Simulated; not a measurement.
The computed numbers are results of r²SCAN, scalar-relativistic (no spin polarisation) in a plane-wave PAW code at 500 eV, 10×10×10 k-mesh, Gaussian smearing of 0.05 eV. The datasets are the program's generated set soft_2.

A crystal of composition ScX, relaxed at this level of theory, gives this pattern between 10° and 80°.

Cu Kα1 powder pattern (kinematic, no thermal factors).
2θ (°) (relative intensity): 28.20 (13), 32.68 (100), 46.89 (70), 55.62 (7), 58.33 (24), 68.48 (11), 75.64 (3), 77.97 (29)

Which lattice and cell does the pattern come from?

Cubic, space group Fm-3m (No. 225), a = 5.476 Å, b = 5.476 Å, c = 5.476 Å, α = 90.00°, β = 90.00°, γ = 90.00°. The line positions fix the lattice at most, not the space group, and lines under 1 % of the strongest aren't listed; this is the group of the computed cell.

A compound ScX has these computed properties.

```json
{
 "Band gap": "zero (metallic)",
 "Density of states at the Fermi level": "0.10 states/(eV·atom) (so small a value isn't resolved on this mesh)",
 "Bader charges": "Sc 1.68; X -1.68 e",
 "Bulk modulus (Birch–Murnaghan)": "91 GPa",
 "Pressure derivative B0′": "3.5"
}
```

Sites: Sc on 4b, X on 4a.

Which element is X?
A. Se
B. Br
C. Ge
D. As

D. X is As, so the compound is ScAs.

The start was a prototype's sites filled with these elements; the Crystallography Open Database holds the compound in this structure.

Time and hardware: 6 of the runs behind this (r2SCAN single point; inputs of 2 atoms) needed 4.5 to 19 s of wall time each (median 5.1 s), on 2 threads (processor not recorded). The program was a development build.
